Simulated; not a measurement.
**Structure search for NbAg3Te3**

Level of theory: DFT PBE, scalar-relativistic, plane waves, PAW. Settings: cutoff 420 eV, Γ-centred meshes spaced at most about 0.3 Å⁻¹, and about 0.25 Å⁻¹ or finer for metals (2π included), Gaussian smearing. Cells run with spin keep no moment; the others have no spin polarisation.

Energies over the elements count from the elements' standard structures at the same level, with no fitted energy shifts.

All energies are static (0 K, no zero-point motion). The comparison covers the computed candidates alone. Spin–orbit coupling, which can matter for Te, is left out. The reference form of Te is held partly by dispersion forces, which this level lacks.

Invented guesses were relaxed alike, and ends that match in structure were merged. ΔE counts from the first row. Coordination counts Te atoms around Ag and Nb (those within 1.25 times the shortest such distance or 1.15 times the sum of covalent radii; a plus sign parts nearer from farther groups; the shortest distance is added where it is long for a bond; a slash parts the counts of unlike sites).

| # | reached from | type and space group | atoms | Å³/atom | coordination | ΔE (meV/atom) | gap on mesh (eV) |
| --- | --- | --- | --- | --- | --- | --- | --- |
| 1 | Tl3AsSe3 type (R3m) | R3m (No. 160) | 7 | 25.3 | Nb 3+3, Ag 4 | 0 | 0.00 |
| 2 | random cell | Pmmm (No. 47) | 7 | 27.2 | Nb 4, Ag 4/4 from 3.5 Å | 61 | 0.00 |
| 3 | random cell | P4mm (No. 99) | 7 | 24.2 | Nb 4, Ag 3+1/8 from 3.5 Å | 73 | 0.00 |
| 4 | Mg3BN3 type (Pmmm), changed on relaxing | P4/mmm (No. 123) | 7 | 26.8 | Nb 2, Ag 4 | 100 | 0.00 |
| 5 | random cell | P6mm (No. 183) | 7 | 27.6 | Nb 1+6, Ag 1 | 165 | 0.00 |

The lowest: Space group R3m (No. 160), trigonal, a = 8.247 Å, c = 9.007 Å. Nb is surrounded by 3 Te at 2.80 Å, 3 Ag at 2.99 Å and 3 Te at 3.11 Å; Ag is surrounded by 4 Te at 2.94–2.97 Å, 1 Nb at 2.99 Å and 2 Ag at 3.02 Å; Te is surrounded by 1 Nb at 2.80 Å, 4 Ag at 2.94–2.97 Å and 1 Nb at 3.11 Å. Its energy over the elements is +0.07 eV/atom. The separate elements lie lower, so it is unstable against them. An observed structure of this formula, if there is one, may be missing.

```cif
data_structure
_symmetry_space_group_name_H-M 'P 1'
_symmetry_Int_Tables_number 1
_cell_length_a 5.6291
_cell_length_b 5.6291
_cell_length_c 5.6291
_cell_angle_alpha 94.201
_cell_angle_beta 94.201
_cell_angle_gamma 94.201
_cell_volume 176.85
loop_
_atom_site_label
_atom_site_type_symbol
_atom_site_fract_x
_atom_site_fract_y
_atom_site_fract_z
_atom_site_occupancy
Nb1 Nb 0.58793 0.58793 0.58793 1
Ag1 Ag 0.19656 0.19656 0.56243 1
Ag2 Ag 0.56243 0.19656 0.19656 1
Ag3 Ag 0.19656 0.56243 0.19656 1
Te1 Te 0.70542 0.70542 0.13467 1
Te2 Te 0.13467 0.70542 0.70542 1
Te3 Te 0.70542 0.13467 0.70542 1
```

The second: Space group Pmmm (No. 47), orthorhombic, a = 3.354 Å, b = 5.407 Å, c = 10.497 Å. Around Nb lie 4 Te at 2.77 Å, 4 Ag at 3.18 Å and 2 Nb at 3.35 Å; around Ag on a site of symmetry mm2 lie 4 Te at 2.79–2.88 Å, 1 Ag at 2.90 Å and 2 Ag at 3.35 Å; around Ag on a site of symmetry mmm lie 2 Ag at 2.90 Å, 4 Nb at 3.18 Å, 2 Ag at 3.35 Å and 4 Te at 3.49 Å; Te on a site of symmetry mmm is surrounded by 4 Ag at 2.88 Å and 2 Te at 3.35 Å; 1 more site not described. Counting Te atoms around Ag and Nb, the first has Nb 3+3, Ag 4 and the second has Nb 4, Ag 4/4 from 3.5 Å. Cells relaxed within their symmetry can be saddle points. Some structure types and database cells were kept out of the candidates from the start, so a known form may be missing.
